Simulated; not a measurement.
Computed with DFT PBE, scalar-relativistic, plane waves, PAW. Each cell gets a short relaxation within its symmetry: 420 eV, a coarse mesh through Γ, smearing of 0.2 eV, at most 16 steps to 0.08 eV/Å and 0.8 GPa. No spin polarisation. Energies are free energies per atom, good to about 0.1 eV/atom between metallic cells, end volumes are rough, and groups of ends are read at 0.1 Å.

Two unrelaxed guesses for Cd4Se:

A.

```yaml
crystal:
  lattice:
    - [4.63841, 0.00000, 0.00000]
    - [-2.31921, 4.01698, 0.00000]
    - [0.00000, 0.00000, 6.41547]
  atoms:
    - { symbol: Cd, position: [0.00000, 0.00000, 0.80867] }
    - { symbol: Cd, position: [0.00000, 0.00000, 0.19133] }
    - { symbol: Cd, position: [0.33333, 0.66667, 0.50000] }
    - { symbol: Cd, position: [0.66667, 0.33333, 0.50000] }
    - { symbol: Se, position: [0.00000, 0.00000, 0.50000] }
```

B.

```yaml
crystal:
  lattice:
    - [4.69597, 0.00000, 0.00000]
    - [-2.34799, 4.06683, 0.00000]
    - [0.00000, 0.00000, 7.83259]
  atoms:
    - { symbol: Cd, position: [0.51130, 0.00000, 0.00000] }
    - { symbol: Cd, position: [0.00000, 0.51130, 0.00000] }
    - { symbol: Cd, position: [0.48870, 0.48870, 0.00000] }
    - { symbol: Cd, position: [0.00000, 0.00000, 0.00000] }
    - { symbol: Se, position: [0.00000, 0.00000, 0.50000] }
```

Question: Which is lower as given, and which after relaxing?

Answer: As given, A is lower by 0.64 eV/atom. Relaxed, B is lower by 0.34 eV/atom, so the order turns round. A goes from P6/mmm at 23.9 Å³/atom to P6/mmm at 44.1 Å³/atom and gains 1.71 eV/atom. B goes from P-62m at 29.9 Å³/atom to P6/mmm at 31.9 Å³/atom and gains 2.68 eV/atom. The closest pair in A goes from Cd–Se at 1.98 Å to Cd–Se at 2.90 Å. The closest pair in B goes from Cd–Cd at 2.29 Å to Cd–Se at 2.61 Å. At the end: counting Cd atoms around Se (those within 1.25 times the shortest such distance or 1.15 times the sum of covalent radii), A has Se 8 and B has Se 2. The lowest end among all the guesses of this search lies 0.16 eV/atom under the better of the two.

Timing: of two of the runs behind this (PBE cell relaxation; inputs of 5 atoms), the shorter needed 63 s of wall time and the longer 98 s, on one thread of Arm Neoverse V1. Launch command: `dft run input.yaml --threads 1 --pin off --max-ram 2560MiB --backend cpu --events-out ev --progress --plain --runs-dir out`. The hosts were shared, so the times are rough. The program was a development build.
